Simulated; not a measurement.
Squeezing BaHg

```xyz
2
Lattice="4.1788 0.0000 0.0000 0.0000 4.1788 0.0000 0.0000 0.0000 4.1788" Properties=species:S:1:pos:R:3 pbc="T T T"
Ba    0.0000    0.0000    0.0000
Hg    2.0894    2.0894    2.0894
```

The base volume is that of a database entry, with shape and atoms relaxed on PAW files at held volume, so it needn't be at zero pressure; the structure needn't be the stable phase, at rest or compressed.

Its volume is scaled, and at each volume shape and atoms are relaxed on PAW files; all methods then take that cell.

All numbers are PBE results (scalar-relativistic) from the program, with a Γ-centred 9×9×9 k mesh, Fermi–Dirac smearing of 0.05 eV, no spin polarisation. Methods: LAPW: all electrons, basis error target 1 meV/atom; PAW: frozen-core files, cutoff 420 eV; crystal datasets: all electrons, by PAW datasets that the program makes for each cell.

Energies are extrapolated to zero smearing and count from the unscaled cell; pressure is positive in compression; gaps take the mesh and a band path. No temperature or zero-point motion is included.

Spin–orbit coupling is left out, which matters for the heavy atoms.

```tsv
V/V0	V (Å³/atom)	P LAPW (GPa)	ΔE LAPW (eV/atom)	P PAW − LAPW (GPa)	ΔE PAW − LAPW (meV/atom)	space group	shortest distance (Å)
1.00	36.48	0.32	0.000	0.00	0.0	Pm-3m	3.619
0.70	25.54	20.9	0.524	0.00	0.2	Pm-3m	3.213
0.65	23.72	?	0.810	0.00	0.3	Pm-3m	3.135
0.40	14.59	187.4	5.581	0.12	3.0	Pm-3m	?
```

(1) What belongs in the row "0.40", column "shortest distance (Å)"?

(2) Give the missing entry: row "0.65", column "P LAPW (GPa)".

(3) From the table, what is the rise of the enthalpy H = E + pV up to the last row, and how stiff is the crystal between the last two rows?

(4) At the smallest volume, how far do crystal datasets lie from LAPW in pressure?

Answers

(1) 2.666.

(2) 29.9.

(3) ΔH = 5.581 eV + (187.4 GPa × 14.59 Å³ − 0.32 GPa × 36.48 Å³) × 0.006242 eV/(GPa·Å³) = 22.58 eV/atom, of which pV makes 75 %. The mean bulk modulus there is −ΔP/Δln V = 324 GPa.

(4) crystal datasets: 0.00 GPa, on a LAPW pressure of 187.4 GPa.

Timing: 9 timed runs behind this (inputs of 2 atoms) took 5.5 to 28 s of wall time each (median 12 s), on one thread of Arm Neoverse V1. Launch command: `dft run input.yaml --threads 1 --pin off --max-ram 2048MiB --backend cpu --events-out ev --progress --plain --runs-dir out`. The hosts were shared, so the times are rough. The program was a development build.
